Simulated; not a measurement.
Single points with r2SCAN, PAW, spin-restricted, at the geometries given.

Task: Which of them gave these results: no gap, pressure 3.1 GPa, largest force 0.17 eV/Å, largest positive Bader charge +0.84 e?
A.
Zr2Sb3Ir (500 eV, 9×9×4 mesh on the cell that ran, as a rule the primitive one, fermi-dirac 0.1 eV)
```
Ir Zr Sb
1.0
     3.98223    0.00000    0.00000
     0.00000    3.98223    0.00000
     0.00000    0.00000    8.78943
Ir Zr Sb
1 2 3
Direct
  0.00000 0.00000 0.00000
  0.00000 0.50000 0.73650
  0.50000 0.00000 0.26350
  0.50000 0.50000 0.00000
  0.00000 0.50000 0.38350
  0.50000 0.00000 0.61650
```
B.
CaGaSnH (500 eV, 3×5×3 mesh on the cell that ran, as a rule the primitive one, fermi-dirac 0.1 eV)
```cif
data_structure
_symmetry_space_group_name_H-M 'P 1'
_symmetry_Int_Tables_number 1
_cell_length_a 6.5619
_cell_length_b 4.3336
_cell_length_c 6.6504
_cell_angle_alpha 71.319
_cell_angle_beta 96.530
_cell_angle_gamma 69.848
_cell_volume 162.76
loop_
_atom_site_label
_atom_site_type_symbol
_atom_site_fract_x
_atom_site_fract_y
_atom_site_fract_z
_atom_site_occupancy
H1 H 0.34883 0.67628 0.31387 1
H2 H 0.85317 0.67515 0.81776 1
Sn1 Sn 0.44725 0.32834 0.89677 1
Sn2 Sn 0.94839 0.33695 0.39311 1
Ga1 Ga 0.02549 0.65919 0.63930 1
Ga2 Ga 0.53007 0.66234 0.15331 1
Ca1 Ca 0.00156 0.99633 0.00079 1
Ca2 Ca 0.50213 0.99994 0.51063 1
```
C.
LiZn (500 eV, 7×7×8 mesh on the cell that ran, as a rule the primitive one, fermi-dirac 0.1 eV)
Space group Cmcm (No. 63). a = 5.895 Å, b = 8.847 Å, c = 4.272 Å, α = 90.00°, β = 90.00°, γ = 90.00°
| atom | site | symmetry | x | y | z |
| --- | --- | --- | --- | --- | --- |
| Li | 4c | m2m | 0.5000 | 0.8680 | 0.2500 |
| Zn | 8g | ..m | 0.2120 | 0.0880 | 0.2500 |
| Li | 4c | m2m | 0.5000 | 0.3140 | 0.2500 |

Result: C. The others gave Zr2Sb3Ir: no gap, -5.3 GPa; CaGaSnH: gap 0.27 eV, -0.4 GPa.

Origins: LiZn, a known structure type with other elements, at an estimated volume; Zr2Sb3Ir, a known structure type with other elements, at an estimated volume; CaGaSnH, a known structure type with other elements, at an estimated volume. Caveats for one or more cells: an odd or shifted mesh can miss the band edges, so this level's true gap may be smaller; no spin-orbit coupling, which can shift this gap by tenths of an eV; the gap is not wide against the smearing.

Timing: 3 timed runs behind this (inputs of 6 to 8 atoms) took 31 s to 2.6 min of wall time each, on one thread (processor not recorded). The program was a development build.
